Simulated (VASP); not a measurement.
# PtS₂: band structure

PtS₂, P-3m1 (no. 164), 3 atoms in the cell. PBE; PAW potentials Pt, S (PBE set).

What the run is for: bands; k points a path segment: 32; Route: KPOINTS_OPT.

## Input

INCAR:
```
ALGO = Normal ; EDIFF = 1E-7
EFERMI = MIDGAP ; ENCUT = 520
GGA = PE ; GGA_COMPAT = F
ISMEAR = 0 ; LASPH = T
LCHARG = F ; LMAXMIX = 4
LREAL = F ; LWAVE = F
NBANDS = 34 ; NELM = 120
PREC = Accurate ; SIGMA = 0.03
```

KPOINTS:
```
Automatic mesh
0
Gamma
  9 9 6
  0 0 0
```

KPOINTS_OPT:
```
path GMKGALHA,LM,KH
32
line-mode
reciprocal
 0.0000000000  0.0000000000  0.0000000000  G
 0.5000000000  0.0000000000  0.0000000000  M

 0.5000000000  0.0000000000  0.0000000000  M
 0.3333333333  0.3333333333  0.0000000000  K

 0.3333333333  0.3333333333  0.0000000000  K
 0.0000000000  0.0000000000  0.0000000000  G

 0.0000000000  0.0000000000  0.0000000000  G
 0.0000000000  0.0000000000  0.5000000000  A

 0.0000000000  0.0000000000  0.5000000000  A
 0.5000000000  0.0000000000  0.5000000000  L

 0.5000000000  0.0000000000  0.5000000000  L
 0.3333333333  0.3333333333  0.5000000000  H

 0.3333333333  0.3333333333  0.5000000000  H
 0.0000000000  0.0000000000  0.5000000000  A

 0.5000000000  0.0000000000  0.5000000000  L
 0.5000000000  0.0000000000  0.0000000000  M

 0.3333333333  0.3333333333  0.0000000000  K
 0.3333333333  0.3333333333  0.5000000000  H
```

POSCAR:
```
PtS2
1.0
    3.5432000000      0.0000000000      0.0000000000
   -1.7716000000      3.0685012107      0.0000000000
    0.0000000000      0.0000000000      5.0388000000
Pt S
1 2
Direct
    0.0000000000      0.0000000000      0.0000000000
    0.6666666667      0.3333333333      0.7730000000
    0.3333333333      0.6666666667      0.2270000000
```

Commands:
```
cat potpaw_PBE.64/Pt/POTCAR potpaw_PBE.64/S/POTCAR > POTCAR
mpirun -np 1 vasp_std > vasp.out
```

## Result

- Smallest gap over path and mesh (eV): 1.001
- Fermi level (eV): 7.220

Limits: PBE gaps are mostly well below measured ones; spin-orbit coupling is off, though it shifts bands of the heavy elements by a tenth of an eV or more.

VASP 6.6.1 took 175 s on 1 core (Intel Xeon 6975P-C (Granite Rapids)), a shared host.
